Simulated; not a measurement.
KYSe₂, ordered on the rocksalt lattice (R-3m) with 4 atoms a cell, relaxed with r2SCAN: 6 runs in a plane-wave code, each a construction of maximally localised Wannier functions. It is trigonal, R-3m (No. 166); a = 4.200 Å, c = 22.831 Å in the conventional setting, 29.07 Å³ an atom. Around K lie 6 Se at 3.30 Å; around Y lie 6 Se at 2.89 Å; around Se lie 3 Y at 2.89 Å and 3 K at 3.30 Å. No spin polarisation and no zero-point or thermal motion; the cell was built from a prototype and may be hypothetical.

```
K Y Se
1.0
     2.10014    1.21251    7.61039
    -2.10014    1.21251    7.61039
     0.00000   -2.42503    7.61039
K Y Se
1 1 2
Direct
  0.00000 0.00000 0.00000
  0.50000 0.50000 0.50000
  0.23543 0.23543 0.23543
  0.76457 0.76457 0.76457
```

Windows count from the top of the filled bands; a dash means that no such window was set (without an outer window there is no disentanglement). Rows marked drawn have settings drawn at random (some not listed).

```
functional  SCF mesh  trial orbitals  functions   mesh  window (eV)  frozen (eV)  settings  Ω total (Å²)  Ω invariant (Å²)  largest spread (Å²)  least projectability  interpolation miss of the model's filled bands (eV, to the nearest computed level)
       PBE     6×6×6      Se s, Se p          8  6×6×6            –            –    chosen         16.41             14.32                 2.06                  0.85                                                                               0.026
       PBE     6×6×6      Se s, Se p          8  4×4×4            –            –    chosen         15.51             13.43                 1.94                  0.85                                                                               0.097
    r2SCAN     6×6×6      Se s, Se p          8  6×6×6            –            –    chosen         15.92             13.83                 1.99                  0.86                                                                               0.019
    r2SCAN     6×6×6            Se p          6  6×6×6            –            –    chosen         15.12             14.93                 2.55                  0.86                                                                               0.018
```

Q: Estimate from these rows what the further settings give.

| functional | SCF mesh | trial orbitals | functions | mesh | window (eV) | frozen (eV) | settings |
| --- | --- | --- | --- | --- | --- | --- | --- |
| PBE | 6×6×6 | Se p, Se s | 8 | 6×6×6 | – | – | drawn |
| PBE | 6×6×6 | Se p | 6 | 6×6×6 | – | – | chosen |

A:

| functional | SCF mesh | trial orbitals | functions | mesh | window (eV) | frozen (eV) | settings | Ω total (Å²) | Ω invariant (Å²) | largest spread (Å²) | least projectability | interpolation miss of the model's filled bands (eV, to the nearest computed level) |
| --- | --- | --- | --- | --- | --- | --- | --- | --- | --- | --- | --- | --- |
| PBE | 6×6×6 | Se p, Se s | 8 | 6×6×6 | – | – | drawn | 16.41 | 14.32 | 2.06 | 0.85 | 0.026 |
| PBE | 6×6×6 | Se p | 6 | 6×6×6 | – | – | chosen | 15.70 | 15.48 | 2.65 | 0.85 | 0.025 |

For Se s, Se p with PBE the spread goes 15.51 Å² (4×4×4), 16.41 Å² (6×6×6): finite differences on a coarse mesh understate it.

Spin-orbit coupling is left out.

Cost: 6 timed runs behind this (inputs of 4 atoms) took 7.5 to 21 s of wall time each (median 10 s), on 4 threads of Arm Neoverse N1. Launch command: `dft run input.yaml --threads 4 --pin off --max-ram 3686MiB --backend cpu --events-out ev --progress --plain --runs-dir out`. The hosts were shared, and the program was a development build.
